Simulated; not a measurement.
All numbers below come from DFT PBE, scalar-relativistic, plane waves, PAW. Settings: cutoff 420 eV, Γ-centred meshes spaced at most about 0.3 Å⁻¹, and about 0.25 Å⁻¹ or finer for metals (2π included), Gaussian smearing. No spin polarisation.

All energies are static (0 K, no zero-point motion).

Two relaxed structures of Al₄BSbP₂:

1.

```
CELL_PARAMETERS angstrom
7.27022 0.00000 0.00000
0.00000 6.94738 0.00000
0.00000 0.00000 6.61022
ATOMIC_POSITIONS crystal
Al 0.79982 0.65185 0.85866
Al 0.00000 0.12974 0.92519
Al 0.00000 0.80010 0.32450
Al 0.20018 0.65185 0.85866
Al 0.70018 0.34815 0.35866
Al 0.50000 0.87026 0.42518
Al 0.50000 0.19990 0.82450
Al 0.29982 0.34815 0.35866
B 0.00000 0.83424 0.00708
B 0.50000 0.16576 0.50708
Sb 0.00000 0.14653 0.51389
Sb 0.50000 0.85347 0.01389
P 0.74947 0.65916 0.50101
P 0.25053 0.65916 0.50101
P 0.75053 0.34084 0.00102
P 0.24947 0.34084 0.00102
```

2.

```
CELL_PARAMETERS angstrom
-2.79151 2.79151 5.39962
2.79151 -2.79151 5.39962
2.79151 2.79151 -5.39962
ATOMIC_POSITIONS crystal
Al 0.05817 0.10049 0.45391
Al 0.64658 0.60427 0.54609
Al 0.39573 0.94183 0.04232
Al 0.89951 0.35342 0.95768
B 0.75000 0.25000 0.50000
Sb 0.50000 0.50000 0.00000
P 0.25000 0.75000 0.50000
P 0.00000 0.00000 0.00000
```

Question: Which is lower in energy, and by how much?

Answer: Cell 1 is lower, by 48 meV/atom. Cell 1 has space group Pmn2_1 (No. 31), 20.9 Å³/atom and no gap on its mesh; cell 2 has space group I-4 (No. 82), 21.0 Å³/atom and no gap. In cell 1, Al on a site of symmetry 1 is surrounded by 1 B at 2.16 Å, 2 P at 2.38–2.39 Å and 1 Sb at 2.79 Å; B is surrounded by 4 Al at 2.11–2.16 Å; Sb has 4 Al at 2.71–2.79 Å; P is surrounded by 4 Al at 2.37–2.39 Å; 2 more sites not described. In cell 2, Al is surrounded by 1 B at 2.13 Å, 2 P at 2.40–2.42 Å and 1 Sb at 2.69 Å; around B lie 4 Al at 2.13 Å; around Sb lie 4 Al at 2.69 Å; around P on its first site lie 4 Al at 2.42 Å; 1 more site not described. Both come from invented guesses. The lowest form computed isn't among them: it has space group I-42m (No. 121), 20.9 Å³/atom and lies 10 meV/atom below the best shown.

These runs have no spin–orbit coupling, which can matter for Sb. Cells relaxed within their symmetry can be saddle points. Some candidate types were left out of the draw beforehand, so a known form may be missing.
